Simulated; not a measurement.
Ribbons are cut from the relaxed GeS monolayer (P3m1, bond 2.43 Å, gap on the mesh 2.52 eV); N counts dimer lines (armchair) or zigzag chains, and the edge energy is per length, the mean of both edges over the sheet. Caps count from half an H2 molecule.

Method: DFT PBE, scalar-relativistic, plane waves, PAW.

Cutoff 420 eV, Gaussian smearing of 0.05 eV, energies at zero smearing, symmetry of each start kept, no spin polarisation.

| start | atoms | k mesh | edge energy (eV/Å) | period (Å) | gap on the mesh (eV) |
| --- | --- | --- | --- | --- | --- |
| armchair, N = 7 with H caps | 18 | 1×1×6 | 0.112 | 6.060 | 2.49 |
| armchair, N = 5 with H caps | 14 | 1×1×6 | 0.113 | 6.078 | 2.50 |
| armchair, N = 9 with H caps | 22 | 1×1×6 | 0.110 | 6.061 | 2.50 |

Cost: 3 runs of about 56 core-minutes in all, on Intel Xeon Processor @ 2.50GHz (Skylake/Cascade Lake) (shared hosts).